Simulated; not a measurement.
# GdSe2 (fluorite): other levels of theory at one geometry

An exercise on one series of results from a longer session: the logs are not shown, and one member is left open.

Program: an electronic-structure code. Level of theory: DFT at several levels, plane waves, PAW. These are calculated values, not measurements.

1 further run of the same task is left out (set aside as unsound or not needed). Runs told in other sessions of the task aren't counted.

### Starting point

It takes space group Fm-3m (No. 225, cubic). The conventional cell has a = 6.925 Å, b = 6.925 Å, c = 6.925 Å, α = 90.00°, β = 90.00°, γ = 90.00°. Gd (site symmetry m-3m) has 8 Se at 3.00 Å in its first shell of neighbours. Se (site symmetry -43m) has 4 Gd at 3.00 Å in its first shell of neighbours.

Coordinates:

```cif
data_structure
_symmetry_space_group_name_H-M 'Fm-3m'
_symmetry_Int_Tables_number 225
_cell_length_a 6.9251
_cell_length_b 6.9251
_cell_length_c 6.9251
_cell_angle_alpha 90.000
_cell_angle_beta 90.000
_cell_angle_gamma 90.000
_cell_volume 332.11
loop_
_atom_site_label
_atom_site_type_symbol
_atom_site_symmetry_multiplicity
_atom_site_Wyckoff_symbol
_atom_site_fract_x
_atom_site_fract_y
_atom_site_fract_z
_atom_site_occupancy
Gd1 Gd 4 a 0.00000 0.00000 0.00000 1
Se1 Se 8 c 0.25000 0.75000 0.75000 1
```

This cell comes from an earlier session at PBE+U (U_eff = 6 eV on Gd 4f): 27.676 Å³/atom at 0.00 GPa, on a 8×8×8 mesh, a metal on this mesh, spin moments in the atoms' spheres Gd 7.03; Se -0.06 μB.

Levels to run: PBE+U with U = 1 eV on Gd 4f; PBE+U with U = 5 eV on Gd 4f; PBE+U+SOC with U = 6 eV on Gd 4f, moments along [001]; HSE06. Hardware: 2 threads of Arm Neoverse V2, shared host.

The first run:

input.yaml

```yaml
crystal:
  lattice:
    - [0.0, 3.4625532447, 3.4625532447]
    - [3.4625532447, 0.0, 3.4625532447]
    - [3.4625532447, 3.4625532447, 0.0]
  atoms:
    - { symbol: Gd, position: [0.0, 0.0, 0.0], spin: 7.73 }
    - { symbol: Se, position: [0.25, 0.25, 0.25] }
    - { symbol: Se, position: [0.75, 0.75, 0.75] }
basis:
  ecutwfc: 420
  ecutrho_ratio: 4
kpoints:
  mp_grid: { grid: [8, 8, 8] }
hamiltonian:
  xc: pbe
  hubbard: { sites: [{ species: Gd, l: f, u_eff: 1.0 }] }
scf:
  occupations: { method: gaussian, width: 0.05 }
  lower_state_search: "off"
output:
  forces: true
  stress: true
  eigenvalues: true
  populations: true
  hubbard: { sites: [{ species: Gd, l: f }] }
  dos: { projected: true, de: 0.02 }
magnetization:
  spin_polarized: true
checkpoint:
  read: start.run
  write: ck
  compress: false
  write_wavefunctions: false
  write_every: 100000
```

start.run holds the state of a PBE+U run on this cell.

The run is started by

```sh
$ dft run input.yaml --threads 2 --pin off --max-ram 2662MiB --backend cpu --events-out ev --progress --plain --runs-dir out
```

Among the steps run: PBE+U with U = 1 eV on Gd 4f; PBE+U with U = 5 eV on Gd 4f; Seeding on a coarse mesh: PBE+U+SOC with U = 6 eV on Gd 4f, moments along [001]; PBE+U+SOC with U = 6 eV on Gd 4f, moments along [001]; HSE06.

One table of the session follows, with a row left open; its other results are not shown here.

| level | pressure (GPa) | largest spin moment (μB) |
| --- | --- | --- |
| PBE+U with U = 6 eV on Gd 4f | 0.0 | 7.03 |
| PBE+U with U = 1 eV on Gd 4f | ? | ? |
| PBE+U with U = 5 eV on Gd 4f | -0.1 | 7.02 |
| PBE+U+SOC with U = 6 eV on Gd 4f, moments along [001] | 0.0 | 6.97 |
| HSE06 | -1.0 | 7.02 |

**Question.** Estimate the row for PBE+U with U = 1 eV on Gd 4f.

**Answer.** pressure (GPa): -0.4; largest spin moment (μB): 6.94. In the column «pressure (GPa)» it lies between HSE06 (-1.0) and PBE+U with U = 5 eV on Gd 4f (-0.1).

The pressure runs from -1.0 GPa (HSE06) to 0.0 GPa (PBE+U with U = 6 eV on Gd 4f); a negative pressure means that level wants a smaller cell, a positive one a larger cell. The runs with HSE06 read the same PAW datasets as PBE, not ones made for them. Runs that start from the base's state can stay on it, so another U may have a lower state that wasn't reached. Total energies of different levels have different zeros and can't be compared.

Limits of these values: Warnings in the runs' records: filled band counts differ across k points, stress scf threshold loose, stability check not made, stress exchange threshold loose.

Timing: 6 timed runs behind this (inputs of 3 atoms) needed 6.4 s to 2.6 min of wall time each (median 36 s), on 2 threads of Arm Neoverse V2. Among them: PBE+U single point (2 runs), 6.4 to 9.5 s each; PBE+U single point with spin-orbit coupling (2 runs), 43 to 74 s each; HSE06 single point, 2.6 min. This isn't a like-for-like benchmark. The machines were shared, and the program was a development build.
